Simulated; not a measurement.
## Energy, volume and coordination in GeSb3O2

These are results of DFT PBE, scalar-relativistic, plane waves, PAW, not measurements. All cells share a 420 eV cutoff and Γ-centred k meshes spaced at most about 0.3 Å⁻¹ (about 0.25 or finer for metals, 2π included). No spin polarisation.

These are static total energies at zero pressure. Rows are sorted by volume; energies count from the lowest form computed. Coordination counts O atoms around Ge and Sb (those within 1.25 times the shortest such distance or 1.15 times the sum of covalent radii; a plus sign parts nearer from farther groups; the shortest distance is added where it is long for a bond; a slash parts the counts of unlike sites). The table shows 6 of 7 forms computed.

```csv
row,form,source,atoms,coordination,V (Å³/atom),gap on mesh (eV),ΔE (meV/atom)
1,P-6m2,invented,6,"Ge 6 from 3.1 Å, Sb 6 from 3.1 Å",19.3,0,753
2,P6/mmm,invented,6,"Ge 6 from 3.8 Å, Sb 4 from 2.5 Å",20.4,0,329
3,P4mm,invented,6,"Ge 4 from 2.3 Å, Sb 1/4/5 from 3.6 Å",20.5,0,0
4,P-3m1,invented,6,"Ge 6 from 3.8 Å, Sb 2+2",20.6,0,?
5,P4/mmm,invented,6,"Ge 4 from 2.3 Å, Sb 4/5 from 3.7 Å",22.9,0,20
6,P6/mmm,invented,6,"Ge 2, Sb 4 from 3.7 Å",38.9,0,436
```

The cell of row 4:

```
CELL_PARAMETERS angstrom
6.49892 0.00000 0.00000
-3.24946 5.62823 0.00000
0.00000 0.00000 3.37864
ATOMIC_POSITIONS crystal
Ge 0.00000 0.00000 0.50000
Sb 0.00000 0.50000 0.00000
Sb 0.50000 0.00000 0.00000
Sb 0.50000 0.50000 0.00000
O 0.33333 0.66667 0.57598
O 0.66667 0.33333 0.42402
```

Problem. Estimate the missing energy, and say where the row ranks.

Solution. 0.32 eV/atom, which puts it above row 5 and below row 2. The shortest distance is 2.36 Å (Sb–O) in row 4 and 2.25 Å (Sb–O) in the lowest form (row 3).

An observed structure of this formula, if there is one, may be missing.

The k mesh leaves some 4 meV/atom of noise in the energy of each metallic cell. Weakly bound directions are ill-defined at this level, which has no dispersion term (P4mm, P4/mmm, P6/mmm at 38.9 Å³/atom), and this can change margins and order among such cells. These runs have no spin–orbit coupling, which can matter for Sb. In P4mm, P4/mmm, P-3m1, P6/mmm at 20.4 Å³/atom, P6/mmm at 38.9 Å³/atom and others an odd number of electrons in the primitive cell allows no gap without spin; a larger cell or a magnetic state could open one. Cells relaxed within their symmetry can be saddle points. Some candidate types were left out of the draw beforehand, so a known form may be missing.
